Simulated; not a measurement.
Theory: DFT PBE, scalar-relativistic, plane waves, PAW. All cells share a 420 eV cutoff and Γ-centred k meshes spaced about 0.3 Å⁻¹ or finer (0.25 for metals, 2π included). Collinear spin where magnetic atoms keep a moment.

These are static total energies at zero pressure.

Two forms of Be3NiS4 were relaxed alike.

A. (ferromagnetic moments up to 0.9 μB)

```yaml
crystal:
  lattice:
    - [4.97436, 0.00000, 0.00000]
    - [0.00000, 4.97436, 0.00000]
    - [0.00000, 0.00000, 4.97436]
  atoms:
    - { symbol: Be, position: [0.50000, 0.00000, 0.00000] }
    - { symbol: Be, position: [0.00000, 0.00000, 0.50000] }
    - { symbol: Be, position: [0.00000, 0.50000, 0.00000] }
    - { symbol: Ni, position: [0.00000, 0.00000, 0.00000] }
    - { symbol: S, position: [0.25702, 0.25702, 0.25702] }
    - { symbol: S, position: [0.74298, 0.74298, 0.25702] }
    - { symbol: S, position: [0.74298, 0.25702, 0.74298] }
    - { symbol: S, position: [0.25702, 0.74298, 0.74298] }
```

B. (no moments)

```yaml
crystal:
  lattice:
    - [4.65132, 0.00000, 0.00000]
    - [0.00000, 4.65132, 0.00000]
    - [0.00000, 0.00000, 4.65132]
  atoms:
    - { symbol: Be, position: [0.50000, 0.00000, 0.50000] }
    - { symbol: Be, position: [0.50000, 0.50000, 0.00000] }
    - { symbol: Be, position: [0.00000, 0.50000, 0.50000] }
    - { symbol: Ni, position: [0.00000, 0.00000, 0.00000] }
    - { symbol: S, position: [0.50000, 0.50000, 0.50000] }
    - { symbol: S, position: [0.50000, 0.00000, 0.00000] }
    - { symbol: S, position: [0.00000, 0.50000, 0.00000] }
    - { symbol: S, position: [0.00000, 0.00000, 0.50000] }
```

Problem. Which form is favoured at zero pressure, and by what margin per atom?

Solution. A is lower, by 168 meV/atom. A has space group P-43m (No. 215), 15.4 Å³/atom and no gap on its mesh; B has Be and Ni ordered on rock salt sites, space group Pm-3m (No. 221), 12.6 Å³/atom and no gap. Counting S atoms around Be and Ni (those within 1.25 times the shortest such distance or 1.15 times the sum of covalent radii), A has Be 4, Ni 4 and B has Be 6, Ni 6. Their magnetic states differ too, which can make part of the margin. The lower one is the more open, so pressure narrows the difference. Both come from trial cells of a structure search, whose lowest cell (P-43m, 15.2 Å³/atom) lies 167 meV/atom below the lower of the two.

No Hubbard U is applied to the 3d shell of Ni. Another magnetic order may lie lower. Trial moments fell under 0.15 μB along the way in Pm-3m; another start might hold them. Cells relaxed within their symmetry can be saddle points. Some candidate types were left out of the draw beforehand, so a known form may be missing.

The preference for A over B follows mainly from beryllium, which outnumbers nickel in the formula. Be(II) is small and forms strongly covalent, sp³-like bonds to sulfur, so it suits a tetrahedral site. In the rock salt arrangement the Be–S contacts are stretched while the sulfide ions are pushed closer together. Ni(II) usually accepts octahedral coordination readily, but that gain evidently doesn't make up for the cost at Be.

A is nevertheless not the ground state, since the search found a cell 167 meV/atom lower. A has the sulvanite arrangement: NiS₄ and BeS₄ tetrahedra share edges, which brings the cations close together, and each S has all its cation neighbours on one side. The lower cell, with the same space group and a similar volume, is probably a zinc-blende-type ordering with corner-sharing tetrahedra, which would relieve that cation repulsion. The 168 meV/atom margin therefore supports tetrahedral over octahedral coordination, but not sulvanite as the preferred tetrahedral framework.

Timing: 4 of the runs behind this (PBE cell relaxation; inputs of 8 atoms) took 5.8 to 46 s of wall time each, on one thread of Intel Xeon 6975P-C (Granite Rapids). Launch command: `dft run input.yaml --threads 1 --pin off --max-ram 2560MiB --backend cpu --events-out ev --progress --plain --runs-dir out`. The hosts were shared, and the program was a development build.
